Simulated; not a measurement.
Method: DFT PBE, scalar-relativistic, plane waves, PAW. Cutoff 420 eV, Γ-centred meshes of about 0.25 Å⁻¹ or finer for metals and 0.3 Å⁻¹ for insulators (2π included), Gaussian smearing. No spin polarisation.

Temperature and zero-point effects are left out.

Two forms of NbSe2I were relaxed alike.

A.

```
Nb Se I
1.0
     1.81276   -7.60504    0.00000
     1.81276    7.60504    0.00000
     0.00000    0.00000    8.15713
Nb Se I
2 4 2
Direct
  0.76278 0.23722 0.25000
  0.23722 0.76278 0.75000
  0.82332 0.17668 0.57275
  0.17668 0.82332 0.07275
  0.17668 0.82332 0.42725
  0.82332 0.17668 0.92725
  0.58636 0.41364 0.75000
  0.41364 0.58636 0.25000
```

B.

```
Nb Se I
1.0
     3.47325    0.00000    0.00000
    -1.73662    3.00792    0.00000
     0.00000    0.00000   11.05497
Nb Se I
1 2 1
Direct
  0.00000 0.00000 0.00000
  0.33333 0.66667 0.15146
  0.66667 0.33333 0.84854
  0.00000 0.00000 0.50000
```

Task: Which would you expect to be lower, and how large is the difference?

Result: A is lower, by 80 meV/atom. A has space group Cmcm (No. 63), 28.1 Å³/atom and a gap of 0.11 eV on its mesh; B has space group P-3m1 (No. 164), 28.9 Å³/atom and no gap. Counting I or Se atoms around Nb (for each partner element, those within 1.25 times its shortest distance or 1.15 times the sum of covalent radii, where it is the nearest in units of that sum or under 1.3), A has Nb 8 and B has Nb 6. In A, Nb has 6 Se at 2.66–2.79 Å and 2 I at 2.92 Å; Se is surrounded by 3 Nb at 2.66–2.79 Å, 1 Se at 2.89 Å and 2 Se at 3.11 Å; I is surrounded by 2 Nb at 2.92 Å. In B, around Nb lie 6 Se at 2.61 Å; Se has 3 Nb at 2.61 Å, 6 Se at 3.47 Å, 3 Se at 3.90 Å, 3 I at 4.34 Å and 3 Nb at 4.35 Å; around I lie 6 I at 3.47 Å and 6 Se at 4.34 Å. Both come from trial cells of a structure search.

Weakly bound directions are ill-defined at this level, which has no dispersion term (Cmcm, P-3m1), and this can change margins and order among such cells. These runs have no spin–orbit coupling, which can matter for I. Kohn–Sham gaps at this level usually fall short of measured ones. The missing spin–orbit coupling can work the other way here. Small gaps are read on the mesh alone, and bands can cross between its points. Cells relaxed within their symmetry can be saddle points.

Run times: of two of the runs behind this (PBE cell relaxation; inputs of 4 to 8 atoms), the shorter needed 2.2 min of wall time and the longer 4.8 min, on one thread of Arm Neoverse V2. Launch command: `dft run input.yaml --threads 1 --pin off --max-ram 2560MiB --backend cpu --events-out ev --progress --plain --runs-dir out`. The hosts were shared, and the program was a development build.
